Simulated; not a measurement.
All numbers below come from an electronic-structure code, DFT PBE, scalar-relativistic, plane waves, PAW. Settings: cutoff 420 eV, Γ-centred meshes spaced at most about 0.3 Å⁻¹, and about 0.25 Å⁻¹ or finer for metals (2π included), Gaussian smearing. No spin polarisation in the final relaxations.

Temperature and zero-point effects are left out. All come from trial cells, and lower structures may exist.

Question: Order these relaxed structures of In₂TeS by energy, lowest first, with the energy over the lowest of them.
A.

```xyz
4
Lattice="3.6122 0.0000 0.0000 0.0000 3.6122 0.0000 0.0000 0.0000 7.8089" Properties=species:S:1:pos:R:3 pbc="T T T"
In    0.0000    0.0000    6.1464
In    0.0000    0.0000    1.6626
Te    1.8061    1.8061    3.9045
S     1.8061    1.8061    0.0000
```

B.

```xyz
4
Lattice="5.2447 0.0000 0.0000 -2.6223 4.5420 0.0000 0.0000 0.0000 9.8018" Properties=species:S:1:pos:R:3 pbc="T T T"
In    2.6223    1.5140    2.5312
In    2.6223    1.5140    7.2706
Te    0.0000    0.0000    0.0000
S     2.6223    1.5140    0.0000
```

C.

```xyz
4
Lattice="3.2116 0.0000 0.0000 -1.6058 2.7813 0.0000 0.0000 0.0000 11.8059" Properties=species:S:1:pos:R:3 pbc="T T T"
In    0.0000    0.0000    3.2754
In    0.0000    0.0000    8.5304
Te    0.0000    0.0000    0.0000
S     0.0000    0.0000    5.9029
```

D.

```xyz
4
Lattice="4.2805 0.0000 0.0000 0.0000 4.2805 0.0000 0.0000 0.0000 5.9729" Properties=species:S:1:pos:R:3 pbc="T T T"
In    2.1403    2.1403    2.9864
In    0.0000    0.0000    0.0000
Te    0.0000    0.0000    2.9864
S     2.1403    2.1403    0.0000
```

Answer: D (0 meV/atom), A (189 meV/atom), C (429 meV/atom), B (695 meV/atom). Forms: D Te and S ordered on rock salt sites, P4/mmm; A Te and S ordered on caesium chloride sites, P4/mmm; C P6/mmm; B P-6m2. Counting S or Te atoms around In (for each partner element, those within 1.25 times its shortest distance or 1.15 times the sum of covalent radii, where it is the nearest in units of that sum or under 1.3; a plus sign parts groups by distance over the sum of covalent radii; the shortest distance is added where it exceeds 1.18 times the sum of covalent radii; a slash parts the counts of unlike sites): D has In 2+4/6; A has In 8 from 3.0 Å; C has In 2; B has In 1.

Weakly bound directions are ill-defined at this level, which has no dispersion term (P-6m2), and this can change margins and order among such cells. These runs have no spin–orbit coupling, which can matter for Te. Cells relaxed within their symmetry can be saddle points; a later kick test found a lower structure for In2TeS P4/mmm. Some structure types and database cells were kept out of the candidates from the start, so a known form may be missing.

Timing: 4 of the runs behind this (PBE cell relaxation; inputs of 4 atoms) took 40 to 79 s of wall time each, on one thread of AMD EPYC 9R45 (Zen 5). Launch command: `dft run input.yaml --threads 1 --pin off --max-ram 2560MiB --backend cpu --events-out ev --progress --plain --runs-dir out`. The hosts were shared with other jobs. The program was a development build.
